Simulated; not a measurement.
input.yaml:

```yaml
crystal:
  lattice:
    - [4.3846437943, 0.0, 0.0]
    - [-2.1923218971, 3.7972129124, 0.0]
    - [0.0, 0.0, 5.5936035812]
  atoms:
    - { symbol: Ra, position: [0.0, 0.0, 0.0066847178] }
    - { symbol: Ga, position: [0.6666666667, 0.3333333333, 0.5475872041] }
    - { symbol: Si, position: [0.3333333333, 0.6666666667, 0.462625389] }
    - { symbol: H, position: [0.6666666667, 0.3333333333, 0.8568026893] }
basis:
  ecutwfc: 600
  ecutrho_ratio: 5
kpoints:
  mp_grid: { grid: [6, 6, 4] }
hamiltonian:
  xc: pbesol
scf:
  occupations: { method: gaussian, width: 0.05 }
output:
  forces: true
  stress: true
  eigenvalues: true
relax:
  f_tol: 0.04
  max_steps: 40
  cell: { stress_tol: 0.4, fix: [volume] }
```

Launched as:
```sh
dft run input.yaml --threads 4 --pin off --max-ram 4096MiB --backend cpu --events-out ev --progress --plain --runs-dir out
```

The structure was built from a prototype; whether the compound forms in it isn't claimed.

Problem. What will the run give?

Solution. Energy lowered by 0.6 meV/atom, pressure -3.7 GPa, gap on the mesh 0.49 eV (PBEsol, scalar-relativistic).

Output, machine lines left out:

```
Pseudopotentials: kind: paw
Pseudopotential: Ra, paw, valence charge 20, recommended cutoff 540 eV (normal), Ra.paw
Pseudopotential: Ga, paw, valence charge 13, recommended cutoff 420 eV (normal), Ga.paw
Pseudopotential: Si, paw, valence charge 4, recommended cutoff 420 eV (normal), Si.paw
Pseudopotential: H, paw, valence charge 1, recommended cutoff 420 eV (normal), H.paw
Crystal: 4 atoms, lattice volume = 93.130 Å³
Basis set: ecut = 600 eV, 3125 PW (Γ), exchange–correlation on 80×80×100 points (8 copies of the dense FFT grid, shifted against one another)
Bands: 23, of which v1, the nominal top of the filled ones, is band 19 counted from 1 (18 counted from 0)
Symmetry: 6 space group operations
Space group: P3m1 (ITA 156), of the structure as read, at distance tolerance 4.5e-5 Å
k-points: 24 of 144 (time reversal used)
Initial density: superposition of atomic densities (chi_scale 0.1, normalization cell, long waves kept (reshape's long-wave potential 0.00 eV rms))
Initial wavefunctions: pseudopotential atomic-orbital guess
Functional: x = pbesol(κ = 0.804, μ = 0.12346), c = pbesol(β = 0.046)
```

SCF trace (energy estimate counted from the last row; the run made several SCF loops, for ionic steps, more bands or searches for a lower state, numbered loop.iteration):
| iteration | ΔE (eV) | density residual (eV) |
| --- | --- | --- |
| 1.1 | -1.449 | 4.00e0 |
| 1.2 | -0.270 | 5.82e-1 |
| 1.3 | -0.039 | 1.71e-1 |
| 1.4 | 0.005 | 8.91e-3 |
| 1.5 | 2.0e-03 | 8.25e-4 |
| 1.6 | 2.3e-03 | 2.67e-5 |
| 1.7 | 2.2e-03 | 6.59e-6 |
| 1.8 | 2.2e-03 | 2.19e-7 |
| 1.9 | 2.2e-03 | 5.02e-9 |
| 2.1 | 1.1e-04 | 4.50e-3 |
| 2.2 | 1.2e-03 | 7.98e-4 |
| 2.3 | 1.5e-03 | 1.74e-5 |
| 2.4 | 1.4e-03 | 3.33e-6 |
| … | … | … |
| 4.5 | -1.0e-06 | 2.63e-8 |
| 5.1 | 3.5e-05 | 2.53e-8 |
| 5.2 | 0.000 | 1.16e-8 |
| 5.3 | 0.000 | 1.28e-9 |

```
SCF converged after 3 iterations
Free energy (F): -19567.110908 eV
E sigma→0 (E₀):  -19567.110908 eV
Fermi energy:    8.532461 eV
--- Per-component energies (eV) ---
  E_band       = -622.825078
  E_kinetic    = 491.737252
  E_local      = -5192.115812  (includes V_loc(G=0)·N_el)
  E_nonlocal   = 940.295372
  E_hartree    = 2141.935356
  E_xc         = -725.070049
  E_vxc        = -310.997059  (∫ρ·V_xc dr)
  E_paw        = -13708.065582  (= ΣΔE_a)
  E_vpaw       = -835.614762  (= ΣTr[D̂ρ^β])
  E_aug_tail   = 0.000234  (compensation charges beyond the density's cutoff)
  E_ewald      = -3516.940433
  E_core_change = 1.112753  (= ΣΔE_core)
  E_smearing   =  0.000000  (= −TS)
--- Forces (eV/Å), atoms counted from 1 ---
  atom   1  Ra     0.00000000     0.00000000     0.00271059
  atom   2  Ga     0.00000000     0.00000000    -0.03157653
  atom   3  Si     0.00000000     0.00000000     0.01001006
  atom   4  H      0.00000000     0.00000000     0.01885386
--- Stress (GPa, compression-positive) ---
       -3.755828       0.000000       0.000000
        0.000000      -3.755828       0.000000
        0.000000       0.000000      -3.636877
  P = ⅓ Tr σ = -3.7162 GPa (-37.162 kbar)
--- Relaxed structure (4 steps of the walk, 4 accepted, 1 SCFs on fresh bases) ---
  F+E_penalty+E_count = -19567.11090833 eV   max|allowed force component| = 3.158e-2 eV/Å   (the final SCF, on the basis selected at the relaxed cell)
  cell:  # Å, volume = 93.1303 Å³
    - [4.40183, 0.00000, 0.00000]
    - [-2.20091, 3.81209, 0.00000]
    - [0.00000, 0.00000, 5.55002]
  atoms:
    - { symbol: Ra, position: [0.00000, 0.00000, 0.00634] }
    - { symbol: Ga, position: [0.66667, 0.33333, 0.54593] }
    - { symbol: Si, position: [0.33333, 0.66667, 0.46129] }
    - { symbol: H, position: [0.66667, 0.33333, 0.86013] }
```

It took about 40 core-seconds on a shared host.

Absolute energies hang on the potentials; compare differences alone.

Spin–orbit coupling, which matters for such heavy elements, is left out. For this crystal a k-mesh can miss a band edge (under PBEsol at the relaxed cell a band path gives a smaller gap than its mesh does), so gaps on the mesh are upper bounds. The k-mesh is coarse, so small energy differences aren't converged.
